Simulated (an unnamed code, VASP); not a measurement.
## CsI: VASP beside the unnamed code

```
Cs I
1.0
     0.00000    3.89321    3.89321
     3.89321    0.00000    3.89321
     3.89321    3.89321    0.00000
Cs I
1 1
Direct
  0.00000 0.00000 0.00000
  0.50000 0.50000 0.50000
```

The cell was built by a generator and needn't be a form met in nature.

Alike in both runs: task single point; functional PBE; k mesh 4 × 4 × 4; no spin polarisation.

```csv
,VASP,unnamed code
version,VASP 6.6.1,unnamed code
potentials or method,"VASP PAW PBE potentials, release 64 (Cs_sv, I)","plane waves, PAW"
plane-wave cutoff (eV),520,420
occupations,"gaussian, width 0.01 eV",fixed
valence electrons in the cell,16,26
```

|  | VASP | unnamed code | unnamed code less VASP |
| --- | --- | --- | --- |
| gap on the k mesh at the Fermi level (eV) | 3.91 | 3.92 | +0.011 |
| pressure (GPa) | 0.3 | 0.2 | -0.02 |

The two sets of potentials don't hold the same shells in valence.

Caveats: spin-orbit coupling is left out, which moves the levels of the heavy elements.

Cost of the runs:

- unnamed code: 0.52 s of wall time on 4 threads (processor not recorded), started by `dft run input.yaml --threads 4 --pin off --max-ram 3686MiB --backend cpu --events-out ev --progress --plain --runs-dir out`.

Each time is that of a single run on a shared host, so it is rough. A time includes anything else that the run computed. The unnamed code was a development build. These times show the scale of the cost.
